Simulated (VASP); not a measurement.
**TlBr: single point with r2SCAN**

Crystal: TlBr.

```
Tl Br
1.0
     0.00000    3.34072    3.28025
     3.34072    0.00000    3.28025
     3.34072    3.34072    0.00000
Tl Br
1 1
Direct
  0.00000 0.00000 0.00000
  0.50000 0.50000 0.50000
```

The cell was built by a generator and needn't be a form met in nature.

The cell isn't the ideal one: uniaxial_z strain -1.8%.

| Quantity | Value |
| --- | --- |
| Program | VASP 6.6.1 |
| Task | single point |
| Functional | r2SCAN |
| Potentials or basis | VASP PAW PBE potentials, release 64 (Tl_d, Br) |
| Cutoff | 520 eV |
| k mesh | 6 × 6 × 6 |
| Occupations | gaussian, width 0.01 eV |
| Spin | no spin polarisation |
| Dipole correction | no |
| Further INCAR settings | ALGO = Normal; EDIFF = 1e-06; NBANDS = 17 |

* Pressure: 0.4 GPa
* Band gap on the k mesh: 2.44 eV, direct

Stress tensor (GPa, compression positive):
```
0.12 0.00 0.00
0.00 0.12 0.00
0.00 0.00 0.91
```

Levels at points of the mesh, in eV from the valence-band top:
| k point | band 8 | band 9 | band 10 | band 11 | band 12 | band 13 |
| --- | --- | --- | --- | --- | --- | --- |
| (0.00, 0.00, 0.00) | -1.84 | -1.78 | -1.78 | 6.59 | 6.59 | 6.86 |
| (0.50, 0.00, 0.00) | -1.65 | -1.63 | 0.00 | 2.44 | 4.49 | 4.58 |
| (0.50, 0.50, 0.00) | -3.20 | -2.34 | -2.34 | 5.71 | 6.04 | 6.35 |
| (0.50, 0.00, 0.50) | -3.17 | -2.38 | -2.28 | 5.52 | 6.11 | 6.33 |

It took 88 s on 1 thread of AMD EPYC 9R45 96-Core Processor (Zen 5), on a shared host, peak memory 0.2 GiB.

Caveat: the PAW data sets were made with another functional, which shifts forces and pressure a little; spin-orbit coupling is left out, which as a rule narrows the gap of such compounds by several tenths of an eV. A k mesh can miss the band edges.
